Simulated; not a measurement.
A plane-wave DFT run (scalar-relativistic PAW potentials unless the input names others): input and command.

```yaml
crystal:
  lattice:
    - [-2.1891745581, 2.1891745581, 4.4474363692]
    - [2.1891745581, -2.1891745581, 4.4474363692]
    - [2.1891745581, 2.1891745581, -4.4474363692]
  atoms:
    - { symbol: Pb, position: [0.0, 0.0, 0.0] }
    - { symbol: F, position: [0.5, 0.0, 0.5] }
    - { symbol: F, position: [0.0, 0.5, 0.5] }
    - { symbol: F, position: [0.2234820646, 0.2234820646, 0.0] }
    - { symbol: F, position: [0.7765179354, 0.7765179354, 0.0] }
basis:
  ecutwfc: 420
  xc_grid: 1
kpoints:
  mp_grid: { grid: [10, 10, 10] }
hamiltonian:
  xc: pbe
scf:
  occupations: { method: gaussian, width: 0.02 }
output:
  forces: true
  eigenvalues: true
  stress: true
```

```bash
dft run input.yaml --threads 4 --pin off --max-ram 10240MiB --backend cpu --events-out ev --progress --plain --runs-dir out
```

Abridged log:
```
Basis set: ecut = 420 eV, 1655 PW (Γ)
Bands: 26, of which v1, the nominal top of the filled ones, is band 21 counted from 1 (20 counted from 0)
Symmetry: 16 space group operations
k-points: 102 of 1000
SCF iter   1: F=—  HF=-15137.930708 eV  |F-HF|=—  |Δ(HF+E_count)|=         —  Δρ=2.68e-3  dr2=1.74e-3  ethr=1.77e-3  ⟨swp⟩=6.8  Hψ=12987  notcnv=0
SCF iter   2: F=—  HF=-15137.932470 eV  |F-HF|=—  |Δ(HF+E_count)|=   1.76e-3  Δρ=1.23e-3  dr2=7.97e-4  ethr=4.15e-6  ⟨swp⟩=2.2  Hψ=5898  notcnv=0  defer=102
SCF iter   3: F=—  HF=-15137.932508 eV  |F-HF|=—  |Δ(HF+E_count)|=   3.86e-5  Δρ=1.22e-3  dr2=6.73e-4  ethr=1.90e-6  ⟨swp⟩=2.0  Hψ=4275  notcnv=0
automatic band count: iteration 3 solves 25 bands in place of 26: the levels show a gap, and the empty bands left out lie too high to hold charge; the band table lists the bands solved (type scf.n_extra_bands for more)
SCF iter   4: F=—  HF=-15137.932421 eV  |F-HF|=—  |Δ(HF+E_count)|=   8.78e-5  Δρ=8.08e-5  dr2=3.23e-6  ethr=1.60e-6  ⟨swp⟩=2.1  Hψ=3670  notcnv=0
SCF iter   5: F=—  HF=-15137.932421 eV  |F-HF|=—  |Δ(HF+E_count)|=   2.81e-8  Δρ=4.30e-5  dr2=6.56e-7  ethr=7.70e-9  ⟨swp⟩=2.0  Hψ=4377  notcnv=0
SCF iter   6: F=-15137.932421 eV  HF=-15137.932421 eV  |F-HF|=1.13e-7  |Δ(HF+E_count)|=   5.18e-7  Δρ=1.20e-5  dr2=4.46e-8  ethr=2.38e-10  ⟨swp⟩=4.4  Hψ=13147  notcnv=0
SCF 1 converged in 6 iterations: F = -15137.932421 eV  dr2 = 4.46e-8
SCF converged after 6 iterations
Free energy (F): -15137.932421 eV
Harris-Foulkes:  -15137.932421 eV  (|F-HF|=1.13e-7)
Internal energy: -15137.932421 eV  (E = F + TS)
E sigma→0 (E₀):  -15137.932421 eV
Fermi energy:    1.099443 eV
--- Forces (eV/Å), atoms counted from 1 ---
  atom   1  Pb     0.00000000     0.00000000     0.00000000
  atom   2  F      0.00000000     0.00000000     0.00000000
  atom   3  F      0.00000000     0.00000000     0.00000000
  atom   4  F      0.00000000     0.00000000     0.00084418
  atom   5  F      0.00000000     0.00000000    -0.00084418
--- Stress (GPa, compression-positive) ---
        0.000987       0.000000       0.000000
        0.000000       0.000987       0.000000
        0.000000       0.000000       0.034863
  P = ⅓ Tr σ = 0.0123 GPa (0.123 kbar)
```

Apart from outputs and empty bands, the input differs from a reference run on usual settings in basis.xc_grid: left out → 1. The reference, at the same geometry (not necessarily relaxed), gave pressure 0.01 GPa, largest force 0.001 eV/Å, gap on the mesh 2.04 eV. This run converged in 6 SCF iterations with an energy at zero smearing 0.04 meV/atom below the reference's, pressure 0.01 GPa, largest force 0.001 eV/Å, gap on the mesh 2.04 eV.

Spin-orbit coupling is left out, which matters for the bands of heavy elements. The SnF4 structure is a prototype's; whether PbF4 takes it wasn't checked.

Time: 2.5 s on 4 threads of Arm Neoverse V2 (shared host), peak memory 0.47 GiB.
